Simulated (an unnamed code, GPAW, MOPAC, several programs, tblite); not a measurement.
# SnFBr (Janus 1T monolayer) from semi-empirical methods to plane-wave DFT

A free-standing Janus 1T monolayer of SnFBr, relaxed with r2SCAN in the unnamed code, was computed with several methods. The sheet's in-plane cell has a = 4.061 Å, b = 4.061 Å (γ = 120.0°), and its outermost atoms lie 2.45 Å apart along the normal. Sn has 3 F at 2.43 Å and 3 Br at 2.97 Å; F has 3 Sn at 2.43 Å; Br has 3 Sn at 2.97 Å. Spin-unpolarised throughout. Whether this structure exists isn't addressed.

```
CELL_PARAMETERS angstrom
4.06142 0.00000 0.00000
-2.03071 3.51730 0.00000
0.00000 0.00000 29.08264
ATOMIC_POSITIONS crystal
Sn 0.00000 0.00000 0.32314
F 0.33333 0.66667 0.34471
Br 0.66667 0.33333 0.26054
```
Two periodic directions, a and b.

Gaps and times are for a single point on this cell. Times are rough, from shared hosts (Arm Neoverse V2), and each method has its own mesh and cell size. PM6 (MOPAC), PM7 (MOPAC), GFN1-xTB (tblite), GFN2-xTB (tblite) treat a cluster of cells at its zone centre, which samples few k points: where these miss a band edge, the gap comes out too large for that reason alone. Gaps from k meshes are read at a limited set of points (mesh, symmetry points, PBE's band edges), so each method's own least gap may be somewhat smaller. xTB and the PM methods were fitted mostly to molecules, and can miss a solid's gap by electronvolts. Minimal bases can be far off for gaps. GLLB-SC's gap includes the derivative discontinuity. d marks a direct gap, i an indirect one (no mark: not told apart), a dash a value that wasn't computed or didn't pass its checks.

| method | kind | gap (eV) | atoms computed | processor time |
| --- | --- | --- | --- | --- |
| PM7 (MOPAC) | semi-empirical | 7.40 | 27 | – |
| PM6 (MOPAC) | semi-empirical | 6.54 | 27 | – |
| GFN1-xTB (tblite) | tight binding | 4.84 | 27 | – |
| GFN2-xTB (tblite) | tight binding | 4.36 | 27 | – |
| PBE/single zeta (GPAW) | small basis | 2.28 i | 3 | – |
| light PBE (260 eV and a coarse mesh) | light plane-wave | 2.79 i | 3 | 4.1 s |
| PBE | semilocal | 2.75 i | 3 | 18 s |
| r2SCAN | semilocal | 3.08 i | 3 | 48 s |
| GLLB-SC (GPAW) | model potential | 4.76 | 3 | – |

Against r2SCAN (3.08 eV) and with closed or daggered gaps left aside, the nearest gap at the points sampled is that of light PBE (260 eV and a coarse mesh) (-0.29 eV) and the farthest that of PM7 (MOPAC) (+4.32 eV). r2SCAN is only a yardstick of convenience: semilocal gaps usually lie below measured ones, which GLLB-SC and hybrids aim to mend.

Spin-orbit coupling is left out, which matters wherever the heavy atoms make up the band edges.
